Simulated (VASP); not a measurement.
# Si: relaxation of the cell

Si, Fd-3m (no. 227), 2 atoms in the cell. PBEsol; PAW potentials Si_GW (PBE set).

What the run is for: choice of potentials; Relaxation passes: 2.

## Input

INCAR.step1:
```
SYSTEM = Si
GGA = PS
ISMEAR = 0
SIGMA = 0.03
LWAVE = .False.
LCHARG = .False.
NSW = 60
PREC = Accurate
LASPH = .True.
LREAL = .False.
ALGO = Normal
EDIFF = 1E-7
NELM = 120
GGA_COMPAT = .False.
IBRION = 2
ISIF = 3
EDIFFG = -0.005
NELMIN = 4
ENCUT = 500
EFERMI = MIDGAP
```

INCAR.step3, as INCAR.step1 but for:
```
- NSW = 60
- IBRION = 2
- ISIF = 3
- EDIFFG = -0.005
- NELMIN = 4
+ ISIF = 2
```

KPOINTS:
```
k-points
0
Gamma
  7 7 7
```

POSCAR.step1:
```
Si
1.0
    0.0000000000      2.7218511865      2.7218511865
    2.7218511865      0.0000000000      2.7218511865
    2.7218511865      2.7218511865      0.0000000000
Si
2
Direct
    0.5000000000      0.5000000000      0.5000000000
    0.7500000000      0.7500000000      0.7500000000
```

Commands (each step's output is kept before the next begins):
```
cat potpaw_PBE.64/Si_GW/POTCAR > POTCAR
cp INCAR.step1 INCAR
cp POSCAR.step1 POSCAR
mpirun -np 1 vasp_std > vasp.out
cp CONTCAR POSCAR
mpirun -np 1 vasp_std > vasp.out
cp CONTCAR POSCAR
cp INCAR.step3 INCAR
mpirun -np 1 vasp_std > vasp.out
```

## Result

- Volume (A^3): 40.150
- Pressure left (GPa): 0.01
- Ionic steps: 4
- SCF steps in all: 44

Ionic steps (each pass sets up its plane waves anew for its first cell):

| Pass | Step | Energy (eV) | Volume (A^3/atom) | Pressure (GPa) | SCF steps |
|---|---|---|---|---|---|
| 1 | 1 | -11.48575 | 20.1648 | -0.41 | 11 |
| 1 | 2 | -11.48587 | 20.0150 | 0.29 | 6 |
| 1 | 3 | -11.48598 | 20.0752 | 0.00 | 5 |
| 2 | 4 | -11.48597 | 20.0752 | 0.01 | 11 |

The volume after each pass is 20.0752, 20.0752 A^3/atom.

VASP 6.6.1 took 59 s on 1 core (AMD EPYC 7R43 (Zen 3)), a shared host.
